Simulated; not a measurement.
# What settings do to one calculation: wurtzite alloy of GaN and ZnO (4 of 8 Ga sites, 4 of 8 N sites exchanged), 16 atoms with displaced atoms

unnamed code (PAW, plane waves), atoms fixed. The base input:

```yaml
crystal:
  lattice:
    - [6.412670, 0.000000, 0.000000]
    - [0.000000, 5.553535, 0.000000]
    - [0.000000, 0.000000, 5.200069]
  atoms:
    - { symbol: Zn, position: [0.242735, 0.165215, 0.494145] }
    - { symbol: Zn, position: [0.497557, 0.663755, 0.497033] }
    - { symbol: Zn, position: [0.003911, 0.322184, 0.000685] }
    - { symbol: Zn, position: [0.249244, 0.840953, 0.001105] }
    - { symbol: Ga, position: [0.994087, 0.670434, 0.502620] }
    - { symbol: Ga, position: [0.739259, 0.158519, 0.498777] }
    - { symbol: Ga, position: [0.488586, 0.324250, 0.994453] }
    - { symbol: Ga, position: [0.743917, 0.831014, 0.004042] }
    - { symbol: N, position: [0.001825, 0.321814, 0.364466] }
    - { symbol: N, position: [0.756555, 0.832710, 0.365863] }
    - { symbol: N, position: [0.998085, 0.659696, 0.888036] }
    - { symbol: N, position: [0.756400, 0.173337, 0.866090] }
    - { symbol: O, position: [0.491777, 0.340188, 0.382716] }
    - { symbol: O, position: [0.251882, 0.842183, 0.384766] }
    - { symbol: O, position: [0.248046, 0.157656, 0.879199] }
    - { symbol: O, position: [0.495986, 0.667366, 0.880481] }
kpoints:
  mp_grid: { grid: [2, 2, 2], shift: [0.5, 0.5, 0.5] }
hamiltonian:
  xc: pbesol
scf:
  occupations: { method: fermi_dirac, width: 0.01 }
output:
  forces: true
  eigenvalues: true
  stress: true
  populations: true
```

Command:

```sh
dft run in.yaml --threads 7 --pin off --max-ram 13300MiB --runs-dir r --events-out ev --progress --plain
```

It converged in 9 iterations and 1.8 s of wall time on 7 threads of a Neoverse-V2 processor, on a host shared with other runs; peak host memory 0.78 GiB; largest force component 3.02 eV/Å, pressure 1.26 GPa. The cutoff was the default, 420 eV. The base isn't a converged reference: it has few k points, and its atoms are unrelaxed. Each run below changes the keys shown and caps the iterations.

| run | changed | ending | iterations | free energy less the base (meV per atom) | rms change of forces (eV/Å) | change of pressure (GPa) | wall time (s, shared host) |
| --- | --- | --- | --- | --- | --- | --- | --- |
| 1 | occupations cold, max_iter 2 | not converged | – | – | – | – | – |
| 2 | max_iter 4 | not converged | – | – | – | – | – |
| 3 | dispersion d4, mixing beta 0.1, max_iter 60 | converged | 10 | other zero | 0.007 | -2.55 | 1.6 CPU |
| 4 | mixing algorithm broyden, max_iter 80, k points the Γ point alone | converged | 10 | 47.0 | 0.314 | -2.47 | 0.6 CPU |
| 5 | xc_grid 1 (2 is the default), max_iter 70 | converged | 9 | 0.0 | 0.001 | 0.00 | 1.4 CPU |
| 6 | width 0.1 eV, max_iter 14 | converged | 9 | 0.0 | 0.000 | 0.00 | 1.4 CPU |

«Other zero»: another functional, charge or dispersion term moves the zero of energy, so the difference says nothing of accuracy.

Task: Which changes leave the result alone, and which of the same physical model moves the forces most?

Result: The forces move by under 0.002 eV/Å in runs 5, 6. Run 4 (mixing algorithm broyden, max_iter 80, k points the Γ point alone) moves them most among the runs with the same functional, charge and dispersion term, by 0.314 eV/Å.

Task: Why did some runs give no result?

Result: - run 1: did not converge after 2 iterations: dr2 = 6.78e-3 (threshold 1.00e-7), under the density mixer `msr1`, which `scf.mixing.algorithm: auto` chose by the deck's other keys (type `scf.mixing.algorithm: msr1` to keep it);
- run 2: did not converge after 4 iterations: dr2 = 5.17e-4 (threshold 1.00e-7), under the density mixer `msr1`, which `scf.mixing.algorithm: auto` chose by the deck's other keys (type `scf.mixing.algorithm: msr1` to keep it);
